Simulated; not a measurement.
# ZrH2 (fluorite): equation of state

How stiff is ZrH2 (fluorite)? Energies and pressures are computed at volumes on both sides of the relaxed cell and fitted. The start comes from a prototype table, not from a measured structure.

Program: an electronic-structure code. Level of theory: DFT PBE, scalar-relativistic, plane waves, PAW. These are calculated values, not measurements.

## Step 1: The structure to begin with

The structure is cubic, space group Fm-3m (No. 225). The conventional cell has a = 4.809 Å, b = 4.809 Å, c = 4.809 Å, α = 90.00°, β = 90.00°, γ = 90.00°. Zr (site symmetry m-3m) has 8 H at 2.08 Å as nearest neighbours. H (site symmetry -43m) is surrounded by 4 Zr at 2.08 Å.

As a file:

```
CELL_PARAMETERS angstrom
0.00000 2.40426 2.40426
2.40426 0.00000 2.40426
2.40426 2.40426 0.00000
ATOMIC_POSITIONS crystal
Zr 0.00000 0.00000 0.00000
H 0.25000 0.25000 0.25000
H 0.75000 0.75000 0.75000
```

An earlier run at PBE left this cell at 9.265 Å³/atom and -0.07 GPa (12×12×12 mesh).

Volume factors to run: 0.980, 1.020, 0.960, 1.040, 1.070, 1.100, 0.945.

## Step 2: Volume × 0.980

input.yaml

```yaml
crystal:
  lattice:
    - [0.0, 2.3881194795, 2.3881194795]
    - [2.3881194795, 0.0, 2.3881194795]
    - [2.3881194795, 2.3881194795, 0.0]
  atoms:
    - { symbol: Zr, position: [0.0, 0.0, 0.0] }
    - { symbol: H, position: [0.25, 0.25, 0.25] }
    - { symbol: H, position: [0.75, 0.75, 0.75] }
basis:
  ecutwfc: 420
  ecutrho_ratio: 4
kpoints:
  mp_grid: { grid: [12, 12, 12] }
hamiltonian:
  xc: pbe
scf:
  occupations: { method: gaussian, width: 0.05 }
output:
  forces: true
  stress: true
  eigenvalues: true
```

Run with:

```console
> dft run input.yaml --threads 2 --pin off --max-ram 2662MiB --backend cpu --events-out ev --progress --plain --runs-dir out
```

Output, cut to the lines that bear on the results:

```text
Warning: RAYON_NUM_THREADS=2 ignored (pool sized by the plan → 2); use --threads N
[...]
Pseudopotentials: kind: paw
Pseudopotential: Zr, paw, valence charge 12, recommended cutoff 420 eV (normal), Zr.paw
Pseudopotential: H, paw, valence charge 1, recommended cutoff 420 eV (normal), H.paw
Functional definition: PBE
[...]
Crystal: 3 atoms, lattice volume = 27.239 Å³
Basis set: ecut = 420 eV, 531 PW (Γ), exchange–correlation on 48×48×48 points (8 copies of the dense FFT grid, shifted against one another)
Bands: 11, of which v1, the nominal top of the filled ones, is band 7 counted from 1 (6 counted from 0)
Symmetry: 48 space group operations
Space group: Fm-3m (ITA 225), of the structure as read, at distance tolerance 3.0e-5 Å
k-points: 72 of 1728
[...]
SCF iter   1: F=—  HF=-4217.273675 eV  |F-HF|=—  |Δ(HF+E_count)|=         —  Δρ=2.49e-3  dr2=1.60e-3  ethr=1.77e-3  ⟨swp⟩=5.1  Hψ=4180  notcnv=0
[...]
SCF iter   6: F=-4217.273874 eV  HF=-4217.273874 eV  |F-HF|=1.43e-9  |Δ(HF+E_count)|=   2.81e-7  Δρ=2.34e-6  dr2=4.36e-10  ethr=3.98e-10  ⟨swp⟩=2.1  Hψ=2879  notcnv=0
[...]
SCF converged after 6 iterations
Free energy (F): -4217.273874 eV
[...]
E sigma→0 (E₀):  -4217.272769 eV
Entropy (-TS):   -0.002211 eV (-0.737 meV/atom)
Fermi energy:    13.121585 eV
[...]
--- Forces (eV/Å), atoms counted from 1 ---
  atom   1  Zr    -0.00000000    -0.00000000    -0.00000000
  atom   2  H      0.00000000     0.00000000    -0.00000000
  atom   3  H      0.00000000    -0.00000000    -0.00000000
[...]
--- Stress (GPa, compression-positive) ---
        2.731665      -0.000000       0.000000
        0.000000       2.731665      -0.000000
        0.000000       0.000000       2.731665
  P = ⅓ Tr σ = 2.7317 GPa (27.317 kbar)
--- Band table (eV; the first three rows and the last of 72) ---
  k-point 0: bands = ["-36.1367", "-13.8761", "-13.8761", "-13.8761", "3.3649", "11.6530", "12.7834", "12.7834", "12.7834", "15.4098", "15.4098"]
[...]
```

It took 0.79 s on 2 threads of Arm Neoverse V1, shared host; peak memory 0.29 GiB.

In short: volume 9.080 Å³/atom, pressure 2.73 GPa, a metal on this mesh.

## Step 3: Scaling the volume by 1.020

input.yaml: that of step 2 with these lines changed.

```diff
@@ -2,5 +2,5 @@
   lattice:
-    - [0.0, 2.3881194795, 2.3881194795]
-    - [2.3881194795, 0.0, 2.3881194795]
-    - [2.3881194795, 2.3881194795, 0.0]
+    - [0.0, 2.4201786, 2.4201786]
+    - [2.4201786, 0.0, 2.4201786]
+    - [2.4201786, 2.4201786, 0.0]
   atoms:
```

Run with:

```console
> dft run input.yaml --threads 2 --pin off --max-ram 2662MiB --backend cpu --events-out ev --progress --plain --runs-dir out
```

Output, cut to the lines that bear on the results:

```text
Warning: RAYON_NUM_THREADS=2 ignored (pool sized by the plan → 2); use --threads N
[...]
[... 4 set-up lines as earlier in the session ...]
[...]
Crystal: 3 atoms, lattice volume = 28.351 Å³
Basis set: ecut = 420 eV, 537 PW (Γ), exchange–correlation on 48×48×48 points (8 copies of the dense FFT grid, shifted against one another)
Bands: 11, of which v1, the nominal top of the filled ones, is band 7 counted from 1 (6 counted from 0)
[... 2 set-up lines as earlier in the session ...]
k-points: 72 of 1728
[...]
SCF iter   1: F=—  HF=-4217.273593 eV  |F-HF|=—  |Δ(HF+E_count)|=         —  Δρ=2.37e-3  dr2=1.54e-3  ethr=1.77e-3  ⟨swp⟩=5.0  Hψ=4185  notcnv=0
[...]
SCF iter   6: F=-4217.273692 eV  HF=-4217.273692 eV  |F-HF|=1.78e-9  |Δ(HF+E_count)|=   3.43e-7  Δρ=2.50e-6  dr2=5.79e-10  ethr=5.11e-10  ⟨swp⟩=2.1  Hψ=2882  notcnv=0
[...]
SCF converged after 6 iterations
Free energy (F): -4217.273692 eV
[...]
E sigma→0 (E₀):  -4217.272527 eV
Entropy (-TS):   -0.002331 eV (-0.777 meV/atom)
Fermi energy:    12.537721 eV
[...]
--- Forces (eV/Å), atoms counted from 1 ---
  atom   1  Zr    -0.00000000    -0.00000000    -0.00000000
  atom   2  H      0.00000000     0.00000000     0.00000000
  atom   3  H      0.00000000     0.00000000     0.00000000
[...]
--- Stress (GPa, compression-positive) ---
       -2.610599       0.000000      -0.000000
        0.000000      -2.610599       0.000000
       -0.000000      -0.000000      -2.610599
  P = ⅓ Tr σ = -2.6106 GPa (-26.106 kbar)
--- Band table (eV; the first three rows and the last of 72) ---
  k-point 0: bands = ["-36.8176", "-14.5834", "-14.5834", "-14.5834", "2.9493", "11.0926", "12.2140", "12.2140", "12.2140", "14.7075", "14.7075"]
[...]
```

It took 0.79 s on 2 threads of Arm Neoverse V1, shared host; peak memory 0.3 GiB.

In short: volume 9.450 Å³/atom, pressure -2.61 GPa, a metal on this mesh.

## Step 4: Scaling the volume by 0.960

input.yaml: that of step 3 with these lines changed.

```diff
@@ -2,5 +2,5 @@
   lattice:
-    - [0.0, 2.4201786, 2.4201786]
-    - [2.4201786, 0.0, 2.4201786]
-    - [2.4201786, 2.4201786, 0.0]
+    - [0.0, 2.3717619834, 2.3717619834]
+    - [2.3717619834, 0.0, 2.3717619834]
+    - [2.3717619834, 2.3717619834, 0.0]
   atoms:
```

Run with:

```console
> dft run input.yaml --threads 2 --pin off --max-ram 2662MiB --backend cpu --events-out ev --progress --plain --runs-dir out
```

Output, cut to the lines that bear on the results:

```text
Warning: RAYON_NUM_THREADS=2 ignored (pool sized by the plan → 2); use --threads N
[...]
[... 4 set-up lines as earlier in the session ...]
[...]
Crystal: 3 atoms, lattice volume = 26.684 Å³
Basis set: ecut = 420 eV, 531 PW (Γ), exchange–correlation on 48×48×48 points (8 copies of the dense FFT grid, shifted against one another)
Bands: 11, of which v1, the nominal top of the filled ones, is band 7 counted from 1 (6 counted from 0)
[... 2 set-up lines as earlier in the session ...]
k-points: 72 of 1728
[...]
SCF iter   1: F=—  HF=-4217.258945 eV  |F-HF|=—  |Δ(HF+E_count)|=         —  Δρ=2.54e-3  dr2=1.61e-3  ethr=1.77e-3  ⟨swp⟩=5.0  Hψ=4188  notcnv=0
[...]
SCF iter   6: F=-4217.259114 eV  HF=-4217.259114 eV  |F-HF|=2.02e-9  |Δ(HF+E_count)|=   2.47e-7  Δρ=2.68e-6  dr2=5.33e-10  ethr=3.87e-10  ⟨swp⟩=2.1  Hψ=2862  notcnv=0
[...]
SCF converged after 6 iterations
Free energy (F): -4217.259114 eV
[...]
E sigma→0 (E₀):  -4217.258038 eV
Entropy (-TS):   -0.002151 eV (-0.717 meV/atom)
Fermi energy:    13.429585 eV
[...]
--- Forces (eV/Å), atoms counted from 1 ---
  atom   1  Zr    -0.00000000     0.00000000     0.00000000
  atom   2  H      0.00000000    -0.00000000     0.00000000
  atom   3  H     -0.00000000    -0.00000000    -0.00000000
[...]
--- Stress (GPa, compression-positive) ---
        5.830818       0.000000      -0.000000
       -0.000000       5.830818       0.000000
        0.000000       0.000000       5.830818
  P = ⅓ Tr σ = 5.8308 GPa (58.308 kbar)
--- Band table (eV; the first three rows and the last of 72) ---
  k-point 0: bands = ["-35.7790", "-13.5029", "-13.5029", "-13.5029", "3.5886", "11.9486", "13.0837", "13.0837", "13.0837", "15.7806", "15.7806"]
[...]
```

Run time: 0.77 s. Hardware: 2 threads of Arm Neoverse V1, shared host; peak memory 0.29 GiB.

This gives: volume 8.895 Å³/atom, pressure 5.83 GPa, a metal on this mesh.

## Step 5: Volume × 1.040

input.yaml: that of step 4 with these lines changed.

```diff
@@ -2,5 +2,5 @@
   lattice:
-    - [0.0, 2.3717619834, 2.3717619834]
-    - [2.3717619834, 0.0, 2.3717619834]
-    - [2.3717619834, 2.3717619834, 0.0]
+    - [0.0, 2.4358944858, 2.4358944858]
+    - [2.4358944858, 0.0, 2.4358944858]
+    - [2.4358944858, 2.4358944858, 0.0]
   atoms:
@@ -22 +22,5 @@
   eigenvalues: true
+  write_density: true
+  write_potential: true
+  elf: true
+  volumetric_format: npy
```

Run with:

```console
> dft run input.yaml --threads 2 --pin off --max-ram 2662MiB --backend cpu --events-out ev --progress --plain --runs-dir out
```

Output:

```text
Warning: RAYON_NUM_THREADS=2 ignored (pool sized by the plan → 2); use --threads N
Engine: dft, aarch64-unknown-linux-gnu
[... 4 set-up lines as earlier in the session ...]
  parameter kappa = 0.804
  parameter beta = 0.06672455060314922
  exchange = pbe_x(kappa = kappa, mu = beta*pi^2/3)
  correlation = pbe_c(beta = beta)
Crystal: 3 atoms, lattice volume = 28.907 Å³
Basis set: ecut = 420 eV, 537 PW (Γ), exchange–correlation on 48×48×48 points (8 copies of the dense FFT grid, shifted against one another)
Bands: 11, of which v1, the nominal top of the filled ones, is band 7 counted from 1 (6 counted from 0)
[... 1 set-up line as earlier in the session ...]
Space group: Fm-3m (ITA 225), of the structure as read, at distance tolerance 3.1e-5 Å
k-points: 72 of 1728
Non-local potential: Zr, projectors of the file, l = 0: 3, l = 1: 2, l = 2: 2, l = 3: 2
Non-local potential: H, projectors of the file, l = 0: 2, l = 1: 1
PAW form: soft (Blöchl's): semilocal exchange-correlation on the pseudo side does not see the compensation charge
PAW one-centre angular grid: Zr, 590 points (default); XC on 64 Gauss nodes
PAW one-centre angular grid: H, 110 points (default); XC on 64 Gauss nodes
Initial density: superposition of atomic densities (neutral atoms: chi_scale 0, normalization atom), corrected by the library's trained network
Initial wavefunctions: pseudopotential atomic-orbital guess
Functional: x = pbe(κ = 0.804, μ = 0.2195149727645171), c = pbe(β = 0.06672455060314922)
SCF iter   1: F=—  HF=-4217.260415 eV  |F-HF|=—  |Δ(HF+E_count)|=         —  Δρ=2.29e-3  dr2=1.47e-3  ethr=1.77e-3  ⟨swp⟩=5.0  Hψ=4175  notcnv=0
preconditioner: auto → none  [metal: Δε(μ)=0.013 eV  Ē_g=7.487 eV  σ=0.050 eV  W_gap=0.14  n_scr=8 (ndim 8)  ℏωp=16.9 eV  f_vac=0.000  D(μ)=1.91/eV (n_scr^D=14)  sad-step TF]
SCF iter   2: F=—  HF=-4217.260449 eV  |F-HF|=—  |Δ(HF+E_count)|=   3.44e-5  Δρ=1.41e-3  dr2=6.47e-4  ethr=1.05e-5  ⟨swp⟩=2.3  Hψ=1601  notcnv=0
SCF iter   3: F=—  HF=-4217.260557 eV  |F-HF|=—  |Δ(HF+E_count)|=   1.08e-4  Δρ=3.01e-4  dr2=1.74e-5  ethr=4.62e-6  ⟨swp⟩=2.0  Hψ=909  notcnv=0
SCF iter   4: F=—  HF=-4217.260564 eV  |F-HF|=—  |Δ(HF+E_count)|=   6.64e-6  Δρ=7.77e-5  dr2=1.95e-6  ethr=1.24e-7  ⟨swp⟩=2.1  Hψ=1292  notcnv=0
iter 5 did not close the SCF: its close was put off for the readings that it lacked (scf_convergence_deferred on its scf_iter line)
SCF iter   5: F=-4217.260564 eV  HF=-4217.260564 eV  |F-HF|=3.27e-7  |Δ(HF+E_count)|=   1.10e-7  Δρ=3.21e-5  dr2=7.45e-8  ethr=1.39e-8  ⟨swp⟩=2.2  Hψ=1189  notcnv=0
SCF iter   6: F=-4217.260564 eV  HF=-4217.260564 eV  |F-HF|=2.08e-9  |Δ(HF+E_count)|=   3.38e-7  Δρ=2.55e-6  dr2=5.42e-10  ethr=5.32e-10  ⟨swp⟩=5.3  Hψ=4468  notcnv=0
SCF 1 converged in 6 iterations: F = -4217.260564 eV  dr2 = 5.42e-10
SCF converged after 6 iterations
Free energy (F): -4217.260564 eV
Harris-Foulkes:  -4217.260564 eV  (|F-HF|=2.08e-9)
Internal energy: -4217.258173 eV  (E = F + TS)
E sigma→0 (E₀):  -4217.259369 eV
Entropy (-TS):   -0.002391 eV (-0.797 meV/atom)
Fermi energy:    12.260718 eV
--- Per-component energies (eV) ---
  E_band       = -117.915607
  E_kinetic    = 360.898836
  E_local      = -686.613219  (includes V_loc(G=0)·N_el)
  E_nonlocal   = 81.843985
  E_hartree    = 211.378033
  E_xc         = -180.630030
  E_vxc        = -215.569609  (∫ρ·V_xc dr)
  E_paw        = -2954.760780  (= ΣΔE_a)
  E_vpaw       = -81.229067  (= ΣTr[D̂ρ^β])
  E_aug_tail   = -0.002294  (compensation charges beyond the density's cutoff)
  E_ewald      = -1049.372705
  E_smearing   = -0.002391  (= −TS)
  E_closure    = 0.000000  (closes the sum)
  Σ components = -4217.260564   (vs F -4217.260564, Δ=0.00e0)
--- Forces (eV/Å), atoms counted from 1 ---
  atom   1  Zr    -0.00000000     0.00000000     0.00000000
  atom   2  H     -0.00000000     0.00000000     0.00000000
  atom   3  H     -0.00000000     0.00000000    -0.00000000
  max |Σ_I F_I| component: 2.46e-18 eV/Å
--- Stress (GPa, compression-positive) ---
       -4.908365       0.000000       0.000000
       -0.000000      -4.908365       0.000000
        0.000000       0.000000      -4.908365
  P = ⅓ Tr σ = -4.9084 GPa (-49.084 kbar)
--- Band table (eV; the first three rows and the last of 72) ---
  k-point 0: bands = ["-37.1420", "-14.9188", "-14.9188", "-14.9188", "2.7560", "10.8266", "11.9437", "11.9437", "11.9437", "14.3744", "14.3744"]
  k-point 1: bands = ["-37.1377", "-14.9592", "-14.9236", "-14.9236", "2.9196", "9.8606", "12.0294", "12.0294", "13.1090", "14.2953", "14.2953"]
  k-point 2: bands = ["-37.1260", "-15.0677", "-14.9368", "-14.9368", "3.3742", "8.7509", "12.2223", "12.2223", "14.1742", "14.1742", "14.7611"]
  k-point 71: bands = ["-37.0566", "-15.2965", "-15.2965", "-15.1136", "6.6385", "6.6385", "10.0878", "13.2547", "15.8883", "17.2161", "17.2161"]
```

Run time: 1 s. Hardware: 2 threads of Arm Neoverse V1, shared host; peak memory 0.3 GiB.

This gives: volume 9.636 Å³/atom, pressure -4.91 GPa, a metal on this mesh.

The maps below are laid out on this run's own conventional cell (a, b, c = 4.872, 4.872, 4.872 Å).

Density in a lattice plane of the grid's cell (edges 4.87 and 4.87 Å, at 0.250 of the third edge), which holds H.

Ten even steps from '0' (0.16 e/Å³) to '9' (1.52 e/Å³):
```
000000000000000000000000
000000000000000000000000
000012221000000012221000
000125652100000125652100
000137973100000137973100
000125652100000125652100
000012221000000012221000
000000000000000000000000
000000000000000000000000
000000000000000000000000
000000000000000000000000
000000000000000000000000
000012221000000012221000
000125652100000125652100
000137973100000137973100
000125652100000125652100
000012221000000012221000
000000000000000000000000
000000000000000000000000
000000000000000000000000
```
Columns run along the first of these edges and rows up along the second, over one cell in 24 and 20 even steps from the bottom left corner. Atoms in the plane (fractional): H at (0.25, 0.25), H at (0.75, 0.75), H at (0.25, 0.75), H at (0.75, 0.25).

ELF in the same plane.

Ten even steps from '0' (0.13) to '9' (1.00):
```
000001210000000001210000
000135553100000135553100
001478987410001478987410
013799999731013799999731
014799999741014799999741
013799999731013799999731
001478987410001478987410
000135553100000135553100
000001210000000001210000
000000000000000000000000
000001210000000001210000
000135553100000135553100
001478987410001478987410
013799999731013799999731
014799999741014799999741
013799999731013799999731
001478987410001478987410
000135553100000135553100
000001210000000001210000
000000000000000000000000
```
Columns run along the first of these edges and rows up along the second, over one cell in 24 and 20 even steps from the bottom left corner. Atoms in the plane (fractional): H at (0.25, 0.25), H at (0.75, 0.75), H at (0.25, 0.75), H at (0.75, 0.25).

Both are smooth fields of the valence electrons: close to the nuclei they are not physical.

Outside the cores ELF peaks at 1.00 at H.

ELF in the plane through atom 1 (Zr) and two of its nearest H neighbours, 7.2 Å on a side, that atom in the middle and its first bond to the right.

Ten even steps from ' ' (0.00) to '@' (1.00):
```
++##****##**::::##@@@@%%++--::--------::::==##@@@@
..==******--..::==****==::::::----::::........::==
--::..........::----::::::--++++==::..--++****--..
@@@@##--::::--------::--++%%@@@@##::::**########++
@@@@@@**------==------==##@@@@@@%%::::##**..::##**
@@@@##==::::--------::::++%%@@@@##::::**##**##%%++
**++--::::::----::..........--==--....::==****++::
--::::::==**++--....==****++--....::==--..........
--::--##@@@@@@++..--####**####--..++@@@@@@**--::::
----++%%@@@@@@##..==##++  ++##==..##@@@@@@%%++----
::::--**@@@@@@++..--####**####--..++@@@@@@##--::--
..........--==::....--++****==....--++**==::::::--
::++****==::....--==--..........::----::::::--++**
++%%##**##**::::##@@@@%%++::::--------::::==##@@@@
**##::..**##::::%%@@@@@@##==------==------**@@@@@@
++########**::::##@@@@%%++--::--------::::--##@@@@
..--****++--..::==++++--::::::----::..........::--
==::........::::----::::::==****==::..--******==..
@@@@##==::::--------::--++%%@@@@##::::**##****##++
```
Atoms in the plane (Å from the middle): H (-0.7, -2.0), H (2.1, 0.0), H (3.5, -2.0), H (-3.5, 2.0), H (-2.1, 0.0), Zr (-2.8, -2.0), H (0.7, 2.0), Zr (0.0, 0.0), Zr (2.8, 2.0).

(Continued in part 2 of 2.)
